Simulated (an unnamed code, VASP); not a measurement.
# Pd: VASP beside the unnamed code

```
CELL_PARAMETERS angstrom
0.00000 2.70823 2.70823
2.70823 0.00000 2.70823
2.70823 2.70823 0.00000
ATOMIC_POSITIONS crystal
Pd 0.12500 0.12500 0.12500
Pd 0.87500 0.87500 0.87500
```

The cell was built by a generator and needn't be a form met in nature.

Alike in both runs: task relaxation of cell and atoms; functional PBE; k mesh 10 × 10 × 10; occupations fermi-dirac, width 0.1 eV; no spin polarisation.

```csv
,VASP,unnamed code
version,VASP 6.6.1,unnamed code
potentials or method,"VASP PAW PBE potentials, release 64 (Pd)","plane waves (420 eV) with PAW, scalar-relativistic"
plane-wave cutoff (eV),600,420
valence electrons in the cell,20,36
```

```csv
,VASP,unnamed code,unnamed code less VASP
relaxed volume (Å³/atom),24.40,24.53,+0.129
relaxed cell length with the largest relative difference (Å),4.102,4.109,+0.0072
energy change over the relaxation (meV/atom),-270,-289,-18.2
```

The two sets of potentials don't hold the same shells in valence.

Caveats: the volume moved by over 15 % (VASP).

Run times:

|  | VASP | unnamed code |
| --- | --- | --- |
| wall time | not given | 20 s |
| run on | 1 core | 1 thread |
| processor | AMD EPYC 9R45 (Zen 5) | Intel Xeon Platinum 8259CL (Skylake/Cascade Lake) |
| launch command | `mpirun -np 1 vasp_std > vasp.out` | `dft run input.yaml --threads 1 --pin off --max-ram 3584MiB --backend cpu --events-out ev --progress --plain --runs-dir out` |

Each run was timed once on a host shared with other jobs, which can slow it. The unnamed code's time covers its whole relaxation, of 8 steps. The unnamed code was a development build. These times show the scale of the cost.
